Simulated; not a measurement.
The calculation used DFT PBE, scalar-relativistic, plane waves, PAW. Each cell gets a short relaxation within its symmetry: 420 eV, a coarse mesh through Γ, smearing of 0.2 eV, at most 16 steps to 0.08 eV/Å and 0.8 GPa. No spin polarisation. Energies are free energies per atom, good to about 0.1 eV/atom between metallic cells, end volumes are rough, and groups of ends are read at 0.1 Å.

Two trial cells of Si2BiTe5, not yet relaxed:

A.

```xyz
8
Lattice="4.0500 0.0000 0.0000 -2.0250 3.5074 0.0000 0.0000 0.0000 15.7000" Properties=species:S:1:pos:R:3 pbc="T T T"
Si    0.0000    2.3383    6.2015
Si    2.0250    1.1691    9.4985
Bi    0.0000    0.0000    0.0000
Te    0.0000    0.0000    7.8500
Te    0.0000    2.3383   11.1470
Te    2.0250    1.1691    4.5530
Te    2.0250    1.1691   13.9573
Te    0.0000    2.3383    1.7427
```

B.

```xyz
8
Lattice="6.0040 0.0000 0.0000 -3.0020 5.1996 0.0000 0.0000 0.0000 9.1279" Properties=species:S:1:pos:R:3 pbc="T T T"
Si    0.0000    0.0000    2.1246
Si    0.0000    0.0000    7.0033
Bi    0.0000    0.0000    4.5639
Te    0.0000    3.4664    6.8658
Te    3.0020    1.7332    2.2621
Te    2.8573    0.0000    4.5639
Te   -1.4287    2.4745    4.5639
Te    1.5733    2.7251    4.5639
```

Question: Compare their energies before and after the relaxation.

Answer: As given, A is lower by 0.98 eV/atom. Relaxed, A is lower by 0.59 eV/atom, so the order holds. A goes from P-3m1 at 27.9 Å³/atom to P-3m1 at 31.2 Å³/atom and gains 0.12 eV/atom. B goes from P321 at 35.6 Å³/atom to P-3m1 at 37.5 Å³/atom and gains 0.51 eV/atom. The closest pair in A goes from Si–Te at 2.86 Å to Si–Te at 2.74 Å. The closest pair in B goes from Si–Bi at 2.44 Å to Si–Si at 2.15 Å. At the end: the shortest distance is 2.74 Å (Si–Te) in A and 2.15 Å (Si–Si) in B. B holds Si–Si pairs (shortest 2.15 Å); in A the shortest Si–Si distance is 4.03 Å.

Weakly bound directions are ill-defined at this level, which has no dispersion term (P-3m1 at 31.2 Å³/atom), and this can change margins and order among such cells. Spin–orbit coupling, which can matter for Bi and Te, is left out.

Cost: of two of the runs behind this (PBE cell relaxation; inputs of 8 atoms), the shorter took 85 s of wall time and the longer 4.1 min, on one thread of Intel Xeon at 2.5 GHz (Skylake/Cascade Lake). Launch command: `dft run input.yaml --threads 1 --pin off --max-ram 2560MiB --backend cpu --events-out ev --progress --plain --runs-dir out`. The hosts were shared, so the times are rough. The program was a development build.
